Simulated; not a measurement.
Sn2S3 under strain — 33S NMR of the central transition

Cell: a COD entry, relaxed with PBE at fixed cell and then changed (z stretched by 2 %, ions relaxed).

```xyz
20
Lattice="8.8640 0.0000 0.0000 0.0000 3.7470 0.0000 0.0000 0.0000 14.3004" Properties=species:S:1:pos:R:3 pbc="T T T"
Sn    1.4534    0.9367   13.5405
Sn    7.4106    2.8102    0.7599
Sn    5.8854    0.9367    7.9101
Sn    2.9786    2.8102    6.3903
Sn    4.3225    2.8102   11.8938
Sn    4.5415    0.9367    2.4066
Sn    8.7545    2.8102    9.5568
Sn    0.1095    0.9367    4.7436
S     2.5464    0.9367   11.2606
S     6.3176    2.8102    3.0398
S     6.9784    0.9367   10.1900
S     1.8856    2.8102    4.1104
S     8.6645    2.8102   12.7748
S     0.1995    0.9367    1.5256
S     4.2325    2.8102    8.6758
S     4.6315    0.9367    5.6246
S     3.0327    2.8102    0.0394
S     5.8313    0.9367   14.2610
S     7.4647    2.8102    7.1108
S     1.3993    0.9367    7.1896
```

Atom numbers follow the list; atoms alike are taken as one site, whose name carries the number of the first.

Method: Kohn–Sham DFT, PBE, plane waves and PAW, scalar-relativistic, 420 eV cutoff, Γ-centred 4×9×3 k-points, Fermi–Dirac smearing 0.02 eV.

33S has I = 3/2 and Q = -69.40 mb (Pyykkö 2018); at 18.8 T its Larmor frequency is ν₀ = 61.5 MHz. Only the quadrupole interaction is simulated: positions count from each site's isotropic chemical shift, and shift anisotropy, dipolar and J coupling are left out.

Problem. What does the 33S spectrum (static powder) show for each site?

Solution. 

| site | first shell | C_Q (MHz) | η | P_Q (MHz) | δ_QIS (ppm) | breadth (kHz) |
| --- | --- | --- | --- | --- | --- | --- |
| S9 | 3 Sn at 2.53–2.66 Å | -8.80 | 0.12 | 8.82 | -514 | 181 |
| S13 | 3 Sn at 2.61 Å; also 1 Sn at 3.22 Å | 6.47 | 0.15 | 6.50 | -279 | 100 |
| S17 | 3 Sn at 2.58–2.77 Å | 8.89 | 0.88 | 9.98 | -658 | 303 |

δ_QIS = −(ν_Q²/30ν₀²)[I(I+1) − 3/4](1 + η²/3) × 10⁶ ppm with ν_Q = 3|C_Q|/[2I(2I−1)]; it falls as 1/B₀² in ppm, and the breadth as 1/B₀ in kHz.

At S13 V_zz stands upright on the plane through its three neighbours (within 11°).

Without spin–orbit coupling (the program notes it for Sn) the gradients can shift by some per cent, and by up to a factor of two, as the program warns.

The relaxation (5 steps) took 2.1 min of wall time (8.4 min of CPU time) and 2.2 GiB at its peak, on 4 threads of Arm Neoverse V1 (aarch64; 8 cores open to the job, memory cap 8.0 GiB, no GPU), a shared host with a load of 0.7 a core.
